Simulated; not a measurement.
Computed with an electronic-structure code, DFT PBE, scalar-relativistic, plane waves, PAW. Settings: cutoff 420 eV, Γ-centred meshes spaced at most about 0.3 Å⁻¹, and about 0.25 Å⁻¹ or finer for metals (2π included), Gaussian smearing. Spin is collinear.

Temperature and zero-point effects are left out.

Compare these two cells of ScTiTe3, each relaxed at this level.

A. (parallel moments up to 0.7 μB) Space group P3m1 (No. 156), trigonal, a = 4.018 Å, c = 10.752 Å. Around Sc lie 3 Te at 2.83 Å and 3 Te at 3.03 Å; Ti has 6 Te at 2.79–2.90 Å; around Te on its first site lie 3 Sc at 2.83 Å; Te on its second site has 3 Ti at 2.90 Å and 3 Sc at 3.03 Å; Te on its third site has 3 Ti at 2.79 Å.

B. (parallel moments up to 0.4 μB) Space group R-3 (No. 148), trigonal, a = 6.925 Å, c = 20.352 Å. Sc on its first site is surrounded by 6 Te at 2.90 Å and 2 Ti at 3.31 Å; Sc on its second site is surrounded by 6 Te at 2.89 Å; Ti has 6 Te at 2.83–2.84 Å and 1 Sc at 3.31 Å; Te is surrounded by 2 Ti at 2.83–2.84 Å and 2 Sc at 2.89–2.90 Å.

Question: Which would you expect to be lower, and how large is the difference?

Answer: B is lower, by 85 meV/atom. A has space group P3m1 (No. 156), 30.1 Å³/atom and no gap on its mesh; B has space group R-3 (No. 148), 28.2 Å³/atom and no gap. Both come from invented guesses.

Weakly bound directions are ill-defined at this level, which has no dispersion term (P3m1), and this can change margins and order among such cells. These runs have no spin–orbit coupling, which can matter for Te. The magnetic state reached may not be the lowest. Cells relaxed within their symmetry can be saddle points. Some types were kept out of the candidates beforehand, so the set may lack a known form.
